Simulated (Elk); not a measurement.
**Core levels through a slab: Au (100), 5 layers**

The slab, cut from the fcc crystal, was relaxed on PAW files and then solved with all electrons:

```
Au
1.0
     2.94010    0.00000    0.00000
     0.00000    2.94010    0.00000
     0.00000    0.00000   21.31590
Au
5
Direct
  0.00000 0.00000 0.30639
  0.50000 0.50000 0.40243
  0.00000 0.00000 0.50000
  0.50000 0.50000 0.59757
  0.00000 0.00000 0.69361
```

All numbers are PBE results (scalar-relativistic) from Elk 11.2.3 (with local patches), with a Γ-centred 11×11×1 k mesh, Fermi–Dirac smearing of 0.05 eV, R·Kmax = 7, lmax = 8, sphere radii Au 2.64 bohr, no spin polarisation. Methods: all-electron APW+lo with Dirac cores.

Spin–orbit coupling is left out of the bands (the Dirac cores keep it), which matters for the heavy atoms. Elk's basis wasn't converged run by run.

Kohn–Sham Au 4f7/2 levels count as depth below the Fermi level.

| atom | height (Å) | level (eV) | sphere charge (e) |
| --- | --- | --- | --- |
| Au1 | 0.00 | 76.18 | 77.691 |
| Au2 | 2.05 | 76.63 | 77.782 |
| Au3 | 4.13 | 76.69 | 77.778 |

Question: What work function follows from the Coulomb potential in the vacuum?

Answer: 5.15 eV.

Question: With half a 4f7/2 hole on the outer or on the middle atom of every cell, what is the shift of the outer atom?

Answer: -0.27 eV (transition-state eigenvalues; 83.44 against 83.70 eV), where the ground-state levels alone give -0.51 eV. The difference, +0.24 eV, is the final state's part, for a whole layer of holes. The hole is shared by both spins, which puts the absolute values above those of a spin-polarised hole, and the one-sided hole has no dipole correction.

Cost: 4 timed runs behind this (inputs of 2 to 5 atoms) took 12 to 58 s of wall time each, on 2 threads of Intel Xeon Platinum 8488C (Sapphire Rapids). Launch command: `OMP_NUM_THREADS=2 elk`. The hosts were shared, so the times are rough.
